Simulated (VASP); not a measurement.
System: ZnO (zinc blende type), 2 atoms in the cell.

Computed with VASP, HSE06, plane waves, standard recommended PAW potentials.

Cutoff 520 eV; orbitals from an earlier step on the same cell; potentials Zn O; PREC = Accurate; HFSCREEN = 0.208; HFRCUT = -1; PRECFOCK = Normal; k-mesh 4×4×4 Γ-centred; Fermi–Dirac smearing of 0.02 eV; no spin polarisation.

```yaml
crystal:
  lattice:
    - [0.00000, 2.31000, 2.31000]
    - [2.31000, 0.00000, 2.31000]
    - [2.31000, 2.31000, 0.00000]
  atoms:
    - { symbol: Zn, position: [0.00000, 0.00000, 0.00000] }
    - { symbol: O, position: [0.25000, 0.25000, 0.25000] }
```
Lattice in Å, positions in fractions of it.

Question: What pressure does the calculation give?

Answer: The pressure is -3.27 GPa, so at these settings the cell is stretched and would shrink.

Question: Metal or insulator on this mesh?

Answer: Gapped, with 2.29 eV between the highest filled and lowest empty level on the mesh.

VASP prints the stress at a fixed plane-wave basis, so it holds the Pulay stress of this cutoff.

This cubic structure is a model: it isn't the usual form of the substance at ambient conditions, and such phases are metastable or hypothetical. A gap read on the mesh is an upper bound of this method's gap, since the mesh can miss a band edge. The k-mesh is modest, so these values aren't fully converged in k. Potentials made with PBE were used with another functional.

The VASP run behind this (2 atoms in its input) took 94 s of wall time on one MPI rank (processor not recorded). Launch command: `vasp_std`. The host was shared, so the time is rough.
